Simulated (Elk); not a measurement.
Band table of a virtual crystal with nuclear charges 32.00, 32.50

```
cell (Å)
  0.0000 2.8397 2.8397
  2.8397 0.0000 2.8397
  2.8397 2.8397 0.0000
atom  nuclear charge  fractional position
  1  32.00  0.0000 0.0000 0.0000
  2  32.50  0.2500 0.2500 0.2500
```

This is a prototype cell at a chosen volume, and whether it is the ground state is a separate question.

Level of theory: DFT with PBE, scalar-relativistic, in Elk 11.2.3 (with local patches); a Γ-centred 9×9×9 k mesh, Fermi–Dirac smearing of 0.054 eV, R·Kmax = 7.5, lmax = 8, sphere radii Ge 2.21, Z=32.50 2.21 bohr, no spin polarisation. all-electron APW+lo with Dirac cores.

This run: nuclear charges 32 and 32.5.

Fractional nuclear charges stand for the mean of neighbouring elements (virtual-crystal approximation).

Elk's basis wasn't converged run by run.

Path points, in fractions of the reciprocal vectors: Γ (0.000, 0.000, 0.000), X (-0.500, -0.500, 0.000), U (-0.375, -0.375, 0.250), K (-0.375, 0.000, 0.375), L (0.000, 0.000, 0.500), W (-0.500, -0.250, 0.250). The distance column jumps between branches of the path. Levels in eV from the Fermi level; bands 11 to 19, counted from the lowest band of the run. The gap is zero.

```
# k(1/Å) point b11 b12 b13 b14 b15 b16 b17 b18 b19
0.000 Γ -14.10 -1.93 -1.43 -1.43 -1.43 1.35 1.35 1.35 5.35
0.158 - -14.02 -3.05 -1.75 -1.75 -0.35 1.11 1.77 1.77 5.77
0.316 - -13.78 -4.36 -2.38 -2.38 0.54 0.84 2.71 2.71 6.10
0.474 - -13.39 -5.65 -3.02 -3.02 0.08 1.38 3.84 3.84 5.60
0.632 - -12.84 -6.89 -3.56 -3.56 -0.31 1.14 5.06 5.06 6.17
0.790 - -12.17 -8.08 -3.96 -3.96 -0.53 0.55 6.28 6.28 7.36
0.948 - -11.39 -9.17 -4.21 -4.21 -0.56 0.00 7.39 7.39 8.70
1.106 X -10.80 -9.85 -4.29 -4.29 -0.39 -0.38 7.94 7.94 9.75
1.237 - -10.80 -9.84 -4.56 -4.24 -0.34 0.11 7.48 7.62 9.16
1.367 - -10.83 -9.76 -5.06 -4.10 -0.21 1.29 6.62 6.87 7.97
1.497 U -10.99 -9.56 -5.44 -3.87 -0.01 2.79 5.75 5.99 6.82
2.175 K -10.99 -9.56 -5.44 -3.87 -0.01 2.79 5.75 5.99 6.82
2.322 - -11.39 -9.12 -5.55 -3.53 0.26 4.41 4.97 4.98 5.89
2.468 - -11.93 -8.49 -5.32 -3.12 0.51 4.06 4.19 4.35 6.99
2.615 - -12.51 -7.68 -4.82 -2.67 0.62 3.25 3.47 3.92 6.49
2.762 - -13.05 -6.70 -4.12 -2.24 0.51 2.58 2.73 3.86 6.29
2.908 - -13.49 -5.58 -3.29 -1.88 0.26 2.04 2.14 3.61 6.43
3.055 - -13.83 -4.33 -2.44 -1.63 -0.09 1.66 1.72 2.74 6.63
3.202 - -14.03 -3.01 -1.73 -1.48 -0.65 1.43 1.45 1.75 5.72
3.348 Γ -14.10 -1.93 -1.43 -1.43 -1.43 1.35 1.35 1.35 5.35
3.508 - -14.02 -3.16 -1.58 -1.58 -0.69 1.55 1.55 1.65 5.78
3.668 - -13.78 -4.69 -1.90 -1.90 -0.58 2.00 2.00 2.69 6.71
3.827 - -13.39 -6.16 -2.24 -2.24 -0.82 2.39 2.39 4.10 7.02
3.987 - -12.90 -7.46 -2.51 -2.51 -1.07 2.56 2.56 5.56 6.83
4.147 - -12.40 -8.45 -2.68 -2.68 -1.24 2.58 2.58 6.17 7.62
4.306 L -12.15 -8.86 -2.73 -2.73 -1.29 2.57 2.57 6.15 9.02
4.437 - -12.10 -8.86 -3.34 -2.83 -0.68 2.46 2.79 6.32 8.55
4.567 - -11.94 -8.88 -4.22 -3.12 0.21 2.29 3.45 6.26 7.55
4.698 - -11.68 -8.97 -4.91 -3.56 0.96 2.26 4.42 5.58 6.64
4.828 - -11.33 -9.20 -5.28 -4.08 1.61 2.45 4.57 4.93 6.80
4.958 - -10.96 -9.54 -5.30 -4.60 2.25 2.82 3.81 4.24 8.19
5.089 W -10.74 -9.76 -5.06 -5.01 2.77 3.03 3.38 3.75 9.37
5.227 - -10.75 -9.77 -4.97 -4.92 1.84 1.86 4.68 4.80 9.37
5.365 - -10.77 -9.81 -4.72 -4.69 0.73 0.74 6.16 6.22 9.40
5.504 - -10.80 -9.84 -4.43 -4.42 -0.08 -0.06 7.42 7.45 9.55
5.642 X -10.80 -9.85 -4.29 -4.29 -0.39 -0.38 7.94 7.94 9.75
```

Timing: the Elk run behind this (2 atoms in its input) took 26 s of wall time on one thread of Intel Xeon 6975P-C (Granite Rapids). The command was `OMP_NUM_THREADS=1 elk`. The host was shared with other jobs, which can slow a run.
